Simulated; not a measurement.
All numbers below come from an electronic-structure code, DFT PBE, scalar-relativistic, plane waves, PAW. All cells share a 420 eV cutoff and Γ-centred k meshes spaced about 0.3 Å⁻¹ or finer (0.25 for metals, 2π included). No spin polarisation.

Temperature and zero-point effects are left out.

Compare these two cells of Li2GeN, each relaxed at this level.

A.

```cif
data_structure
_symmetry_space_group_name_H-M 'Pmmn:1'
_symmetry_Int_Tables_number 59
_cell_length_a 2.9774
_cell_length_b 6.7001
_cell_length_c 4.8620
_cell_angle_alpha 90.000
_cell_angle_beta 90.000
_cell_angle_gamma 90.000
_cell_volume 96.99
loop_
_atom_site_label
_atom_site_type_symbol
_atom_site_symmetry_multiplicity
_atom_site_Wyckoff_symbol
_atom_site_fract_x
_atom_site_fract_y
_atom_site_fract_z
_atom_site_occupancy
Li1 Li 4 e 0.00000 0.32031 0.19050 1
Ge1 Ge 2 b 0.00000 0.50000 0.67757 1
N1 N 2 a 0.50000 0.50000 0.94497 1
```

B.

```cif
data_structure
_symmetry_space_group_name_H-M 'Cmcm'
_symmetry_Int_Tables_number 63
_cell_length_a 3.8470
_cell_length_b 15.3814
_cell_length_c 3.2387
_cell_angle_alpha 90.000
_cell_angle_beta 90.000
_cell_angle_gamma 90.000
_cell_volume 191.65
loop_
_atom_site_label
_atom_site_type_symbol
_atom_site_symmetry_multiplicity
_atom_site_Wyckoff_symbol
_atom_site_fract_x
_atom_site_fract_y
_atom_site_fract_z
_atom_site_occupancy
Li1 Li 4 c 0.50000 0.26653 0.75000 1
Li2 Li 4 c 0.50000 0.43244 0.75000 1
Ge1 Ge 4 c 0.50000 0.09272 0.75000 1
N1 N 4 c 0.00000 0.32981 0.75000 1
```

Question: Which form is favoured at zero pressure, and by what margin per atom?

Answer: A is lower, by 34 meV/atom. A has space group Pmmn (No. 59), 12.1 Å³/atom and no gap on its mesh; B has space group Cmcm (No. 63), 12.0 Å³/atom and no gap. Counting Ge or Li atoms around N (for each partner element, those within 1.25 times its shortest distance or 1.15 times the sum of covalent radii, where it is the nearest in units of that sum or under 1.3; a plus sign parts groups by distance over the sum of covalent radii), A has N 8 and B has N 6+2. Both come from trial cells of a structure search, whose lowest cell (P2_1/m, 12.6 Å³/atom) lies 82 meV/atom below the lower of the two.

With atoms moved at random, A came back. B had no clear such test and can be a saddle point. Some candidate types were left out of the draw beforehand, so a known form may be missing.

Run times: 3 of the runs behind this (PBE cell relaxation; inputs of 8 atoms) needed 68 s to 2.6 min of wall time each, on one thread of AMD EPYC 7R32 (Zen 2). Launch command: `dft run input.yaml --threads 1 --pin off --max-ram 2560MiB --backend cpu --events-out ev --progress --plain --runs-dir out`. The hosts were shared with other jobs. The program was a development build.
